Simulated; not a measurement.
## ZrN under strain — ¹⁴N nuclear quadrupole resonance

Cell: an entry of the Crystallography Open Database (COD), relaxed with PBE at fixed cell and then changed (z compressed by 3 %, ions relaxed).

```
Zr N
1.0
     0.00000    2.28423    2.21571
     2.28423    0.00000    2.21571
     2.28423    2.28423    0.00000
Zr N
1 1
Direct
  0.00000 0.00000 0.00000
  0.50000 0.50000 0.50000
```

Atom numbers follow the list; atoms alike are taken as one site, whose name carries the number of the first.

Method: Kohn–Sham DFT, PBE, plane waves and PAW, scalar-relativistic, 420 eV cutoff, Γ-centred 18×18×18 k-points, Fermi–Dirac smearing 0.05 eV.

¹⁴N: I = 1, Q = 20.44 mb (year-2017 value). Static lattice, zero field.

(1) The simulated lines lie at 0.392 MHz. What are |C_Q|, η and |V_zz| at N?

## Answers

(1) For I = 1 the lines are ν± = (3/4)|C_Q|(1 ± η/3) and ν₀ = |C_Q|η/2. Here |C_Q| = 0.522 MHz, η = 0.00 and |V_zz| = 1.06 × 10²¹ V/m². The calculation gives V_zz negative; the lines don't show the sign. The site has 6 Zr at 2.22–2.28 Å.

An axis of threefold or higher order runs through N, so V_zz lies along it and η is zero.

The run finds no gap above 0.1 eV (a metal, or nearly one), so the gradients can move by 10 % or more with the k-mesh. Without spin–orbit coupling (the program notes it for Zr) the gradients can shift by some per cent, and by up to a factor of two, as the program warns. At this changed cell the PBE pressure is 14 GPa.

The run behind this (2 atoms in its input) took 9.2 s (wall time) on one thread of Intel Xeon Platinum 8488C (Sapphire Rapids), with a peak memory of 0.56 GiB. The command was `dft run input.yaml --threads 1 --pin off --max-ram 3072MiB --backend cpu --events-out ev --progress --plain --runs-dir out`. The host was shared with other jobs. The program was a development build.
